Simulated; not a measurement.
Input

```yaml
crystal:
  lattice:
    - [0.0, 2.4810550683, 2.4810550683]
    - [2.4810550683, 0.0, 2.4810550683]
    - [2.4810550683, 2.4810550683, 0.0]
  atoms:
    - { symbol: Cr, position: [0.0, 0.0, 0.0], spin: 1.93 }
    - { symbol: Cr, position: [0.5, 0.5, 0.5], spin: -1.93 }
hamiltonian:
  xc: revpbe
  pseudopotentials:
    kind: paw
    paw:
      Cr: "pseudopotentials/Cr.paw"
basis:
  ecutwfc: 420
  fft_grid_basis: typed
kpoints:
  mp_grid: { grid: [13, 13, 13], shift: [0, 0, 0] }
magnetization:
  spin_polarized: true
scf:
  occupations: { method: fermi_dirac, width: 0.05 }
  lower_state_search: "off"
output:
  stress: true
```

Output

```
Engine: dft, x86_64-unknown-linux-gnu
Pseudopotentials: kind: paw
Pseudopotential: Cr, paw, valence charge 14, recommended cutoff 420 eV (normal) 
Functional definition: revPBE
  parameter kappa = 1.245
  parameter beta = 0.06672455060314922
  exchange = pbe_x(kappa = kappa, mu = beta*pi^2/3)
  correlation = pbe_c(beta = beta)
Crystal: 2 atoms, lattice volume = 30.545 Å³
Basis set: ecut = 420 eV, 609 PW (Γ)
Bands: 20, of which v1, the nominal top of the filled ones, is band 14 counted from 1 (13 counted from 0)
Symmetry: 48 space group operations
Space group: Fm-3m (ITA 225), of the structure as read, at distance tolerance 3.1e-5 Å
Magnetic group: BNS 225.121 (UNI 1623), of the structure as read, at distance tolerance 3.1e-5 Å
k-points: 84 of 2197
Non-local potential: Cr, projectors of the file, l = 0: 3, l = 1: 2, l = 2: 3, l = 3: 1
PAW form: soft (Blöchl's): semilocal exchange-correlation on the pseudo side does not see the compensation charge
PAW frozen core: Cr, regenerated for the run's functional, and the local potential with it (the file was generated under x = pbe(κ = 0.804, μ = 0.2195149727645171), c = pbe(β = 0.06672455060314922))
PAW one-centre angular grid: Cr, 590 points (default); XC on 64 Gauss nodes
Initial density: superposition of atomic densities (chi_scale 0.1, normalization cell)
Starting moments: Σ|m| = 3.86 μB on 2 of 2 sites
Starting magnetic order: antiferromagnet; a translation exchanges its spin sublattices: spin-degenerate at every k-point
Initial wavefunctions: pseudopotential atomic-orbital guess
Functional: x = revpbe(κ = 1.245, μ = 0.2195149727645171), c = pbe(β = 0.06672455060314922)
SCF iter   1: F=—  HF=-6761.575441 eV  |F-HF|=—  |Δ(HF+E_count)|=         —  Δρ=1.02e-1 (↑1.02e-1 ↓1.02e-1)  dr2=8.26e0  dr2_m=8.21e-1  M=0.000 μB ∫|m|=2.843 μB  β_m=0.30  ethr=3.10e-3  ⟨swp⟩=3.3  Hψ=6185  notcnv=0
spin=Collinear: Kerker preconditioning applied to the charge; magnetization (m = ρ↑ − ρ↓) channel mixes plain (no charge-response kernel on spin).
SCF iter   2: F=—  HF=-6760.079003 eV  |F-HF|=—  |Δ(HF+E_count)|=    1.50e0  Δρ=4.46e-2 (↑4.46e-2 ↓4.46e-2)  dr2=1.87e0  dr2_m=1.26e-1  M=0.000 μB ∫|m|=3.234 μB  β_m=0.30  ethr=3.10e-3  ⟨swp⟩=2.0  Hψ=3675  notcnv=0  defer=36
SCF iter   3: F=—  HF=-6759.729498 eV  |F-HF|=—  |Δ(HF+E_count)|=   3.50e-1  Δρ=1.71e-2 (↑1.71e-2 ↓1.71e-2)  dr2=1.02e-1  dr2_m=3.13e-2  M=0.000 μB ∫|m|=3.647 μB  β_m=1.00  ethr=3.10e-3  ⟨swp⟩=2.7  Hψ=3238  notcnv=0  defer=33
SCF iter   4: F=—  HF=-6759.764954 eV  |F-HF|=—  |Δ(HF+E_count)|=   3.55e-2  Δρ=1.00e-2 (↑1.00e-2 ↓1.00e-2)  dr2=6.60e-3  dr2_m=2.63e-2  M=0.000 μB ∫|m|=3.937 μB  β_m=1.00  ethr=3.63e-4  ⟨swp⟩=2.0  Hψ=3486  notcnv=0  defer=35
SCF iter   5: F=—  HF=-6759.772582 eV  |F-HF|=—  |Δ(HF+E_count)|=   7.63e-3  Δρ=1.14e-2 (↑1.14e-2 ↓1.14e-2)  dr2=1.10e-2  dr2_m=3.24e-2  M=0.000 μB ∫|m|=4.197 μB  β_m=1.00  ethr=2.36e-5  ⟨swp⟩=2.0  Hψ=3206  notcnv=0  defer=35
SCF iter   6: F=—  HF=-6759.779962 eV  |F-HF|=—  |Δ(HF+E_count)|=   7.38e-3  Δρ=4.84e-3 (↑4.84e-3 ↓4.84e-3)  dr2=6.18e-3  dr2_m=5.06e-3  M=0.000 μB ∫|m|=4.312 μB  β_m=1.00  ethr=2.36e-5  ⟨swp⟩=2.1  Hψ=3062  notcnv=0  defer=35
SCF iter   7: F=—  HF=-6759.799140 eV  |F-HF|=—  |Δ(HF+E_count)|=   1.92e-2  Δρ=5.66e-3 (↑5.66e-3 ↓5.66e-3)  dr2=8.40e-4  dr2_m=8.70e-3  M=0.000 μB ∫|m|=4.443 μB  β_m=1.00  ethr=2.21e-5  ⟨swp⟩=2.2  Hψ=2703  notcnv=0  defer=35
SCF iter   8: F=—  HF=-6759.814007 eV  |F-HF|=—  |Δ(HF+E_count)|=   1.49e-2  Δρ=5.47e-3 (↑5.47e-3 ↓5.47e-3)  dr2=7.81e-4  dr2_m=8.15e-3  M=0.000 μB ∫|m|=4.571 μB  β_m=1.00  ethr=3.00e-6  ⟨swp⟩=2.0  Hψ=2243  notcnv=0  defer=35
SCF iter   9: F=—  HF=-6759.825667 eV  |F-HF|=—  |Δ(HF+E_count)|=   1.17e-2  Δρ=3.58e-3 (↑3.58e-3 ↓3.58e-3)  dr2=2.13e-5  dr2_m=3.58e-3  M=0.000 μB ∫|m|=4.659 μB  β_m=0.30  ethr=2.79e-6  ⟨swp⟩=2.0  Hψ=3210  notcnv=0  defer=35
Mixer restart at iter 9: flushing history
spin-set hold released at iteration 9 (site moments contracting): the magnetisation degrees of freedom join the quasi-Newton model from the next iteration; the mixer history was flushed
SCF iter  10: F=—  HF=-6759.840152 eV  |F-HF|=—  |Δ(HF+E_count)|=   1.45e-2  Δρ=5.22e-3 (↑5.22e-3 ↓5.22e-3)  dr2=1.70e-4  dr2_m=7.56e-3  M=0.000 μB ∫|m|=4.722 μB  β_m=0.46  ethr=7.62e-8  ⟨swp⟩=2.1  Hψ=2986  notcnv=0  defer=35
SCF iter  11: F=—  HF=-6759.862267 eV  |F-HF|=—  |Δ(HF+E_count)|=   2.21e-2  Δρ=6.13e-3 (↑6.13e-3 ↓6.13e-3)  dr2=3.48e-4  dr2_m=1.04e-2  M=0.000 μB ∫|m|=4.916 μB  β_m=0.63  ethr=7.62e-8  ⟨swp⟩=3.1  Hψ=3861  notcnv=0  defer=35
SCF iter  12: F=—  HF=-6759.871891 eV  |F-HF|=—  |Δ(HF+E_count)|=   9.62e-3  Δρ=3.05e-3 (↑3.05e-3 ↓3.05e-3)  dr2=1.50e-3  dr2_m=2.18e-3  M=0.000 μB ∫|m|=5.152 μB  β_m=0.67  ethr=7.62e-8  ⟨swp⟩=3.2  Hψ=3803  notcnv=0  defer=35
SCF iter  13: F=—  HF=-6759.873020 eV  |F-HF|=—  |Δ(HF+E_count)|=   1.13e-3  Δρ=9.89e-4 (↑9.89e-4 ↓9.89e-4)  dr2=4.96e-5  dr2_m=2.50e-4  M=0.000 μB ∫|m|=5.275 μB  β_m=0.79  ethr=7.62e-8  ⟨swp⟩=3.4  Hψ=4073  notcnv=0  defer=51
SCF iter  14: F=—  HF=-6759.873122 eV  |F-HF|=—  |Δ(HF+E_count)|=   1.02e-4  Δρ=1.70e-4 (↑1.70e-4 ↓1.70e-4)  dr2=7.07e-6  dr2_m=4.62e-6  M=0.000 μB ∫|m|=5.252 μB  β_m=0.90  ethr=7.62e-8  ⟨swp⟩=2.0  Hψ=2771  notcnv=0  defer=53
SCF iter  15: F=—  HF=-6759.873128 eV  |F-HF|=—  |Δ(HF+E_count)|=   6.40e-6  Δρ=5.44e-5 (↑5.44e-5 ↓5.44e-5)  dr2=4.48e-7  dr2_m=6.88e-7  M=0.000 μB ∫|m|=5.255 μB  β_m=0.92  ethr=2.53e-8  ⟨swp⟩=3.0  Hψ=2900  notcnv=0  defer=53
SCF iter  16: F=-6759.873129 eV  HF=-6759.873129 eV  |F-HF|=1.05e-9  |Δ(HF+E_count)|=   2.14e-7  Δρ=7.06e-6 (↑7.06e-6 ↓7.06e-6)  dr2=1.49e-8  dr2_m=8.17e-9  M=0.000 μB ∫|m|=5.254 μB  ethr=3.57e-10  ⟨swp⟩=2.0  Hψ=6020  notcnv=0
SCF 1 converged in 16 iterations: F = -6759.873129 eV  dr2 = 1.49e-8
SCF converged after 16 iterations
Magnetization: 0.0000 μB (14.0000 up, 14.0000 down)
Absolute magnetization: 5.2537 μB (∫|ρ↑−ρ↓|, with the PAW one-centre terms)
Spin contamination: 2.1265 ħ² per cell (⟨S²⟩ above its minimum at these occupations)
Per-site moments (μB) at R_I (Å): [(2.4416681104000224, 1.02343521567375), (-2.4416681104000224, 1.02343521567375)]
Free energy (F): -6759.873129 eV
Harris-Foulkes:  -6759.873129 eV  (|F-HF|=1.05e-9)
Internal energy: -6759.860347 eV  (E = F + TS)
E sigma→0 (E₀):  -6759.866738 eV
Entropy (-TS):   -0.012782 eV (-6.391 meV/atom)
Fermi energy:    14.053856 eV
--- Per-component energies (eV) ---
  E_band       = -419.381523
  E_kinetic    = 685.213135
  E_local      = -2977.454965  (includes V_loc(G=0)·N_el)
  E_nonlocal   = 166.209293
  E_hartree    = 1274.984894
  E_xc         = -276.594786
  E_vxc        = -351.990126  (∫ρ·V_xc dr)
  E_paw        = -2404.570919  (= ΣΔE_a)
  E_vpaw       = -491.321078  (= ΣTr[D̂ρ^β])
  E_aug_tail   = 0.000827  (compensation charges beyond the density's cutoff)
  E_ewald      = -3227.574976
  E_core_change = -0.072849  (= ΣΔE_core)
  E_smearing   = -0.012782  (= −TS)
  E_closure    = -0.000000  (closes the sum)
  Σ components = -6759.873129   (vs F -6759.873129, Δ=0.00e0)
--- Stress (GPa, compression-positive) ---
       -2.540241       0.000000      -0.000000
       -0.000000      -2.540241      -0.000000
        0.000000       0.000000      -2.540241
  P = ⅓ Tr σ = -2.5402 GPa (-25.402 kbar)
```

Run time: the revPBE equation of state behind this (2 atoms in its input) took 1.8 s of wall time on 2 threads of Intel Xeon 6975P-C (Granite Rapids). The host was shared with other jobs. The program was a development build.
